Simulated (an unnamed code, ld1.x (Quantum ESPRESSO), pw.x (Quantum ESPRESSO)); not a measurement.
**From atom to crystal: TM potential for P**

```
Element                 : P (Z = 15)
Generator               : ld1.x (Quantum ESPRESSO) 7.5
Type                    : norm-conserving Troullier–Martins (Kleinman–Bylander form)
Functional              : LDA (PW92)
Relativity              : scalar-relativistic
Frozen core             : [Ne]
Valence charge          : 5
Reference configuration : 3s2 3p3
Partial waves           : 3s (bound): rc 1.25 bohr; 3d channel at 0.02 Ry: rc 1.50 bohr; 3p (bound): rc 1.65 bohr
Local potential         : the p channel
Core correction         : a·sin(br)/r model core inside 1.25 bohr
```

Crystal test: sc P in pw.x 7.5, no spin, 14³ k-points, Fermi–Dirac smearing 0.01 Ry, cutoffs 120/480 Ry. The reference is all-electron LAPW (unnamed code) with the same functional, mesh and smearing; V0 and B0 come from Birch–Murnaghan fits to the pressures at five volumes. Errors are pseudo minus all-electron; Δ is the rms difference of the E(V) curves that follow from these fits, minima aligned, over ±6 % about the mean V0. Mesh and smearing are coarse, so the numbers serve the comparison and aren't converged zero-temperature values; the lattice is a test structure that the element need not adopt.

All-electron: a0 = 2.415 Å (V0 = 14.09 Å³/atom), B0 = 120.8 GPa.

Q: How far does the potential miss the all-electron equation of state?

A: mean pressure error (GPa): -0.13; a0 (Å): 2.415; a0 error (%): -0.03; B0 error (%): +0.0; Δ (meV/atom): 0.4.

| V (Å³/atom) | P all-electron (GPa) | P pseudo (GPa) |
| --- | --- | --- |
| 13.333 | 7.83 | 7.65 |
| 13.684 | 3.84 | 3.69 |
| 14.035 | 0.49 | 0.37 |
| 14.386 | -2.33 | -2.43 |
| 14.737 | -4.77 | -4.88 |

Q: At the middle volume, how do free energy and pressure move when the wave cutoff is lowered (ecutrho kept at four times it)?

A:

```tsv
cutoff (Ry)	shift of F (meV/atom)	shift of P (GPa)
54	+48.1	-0.58
72	+38.7	-0.85
96	+5.1	-0.56
```

The run at the middle volume (120 k-points, 6 iterations) took about 11 s on one core of a shared host (Intel(R) Xeon(R) Platinum 8488C, 96 threads, 744 GiB, load 6).
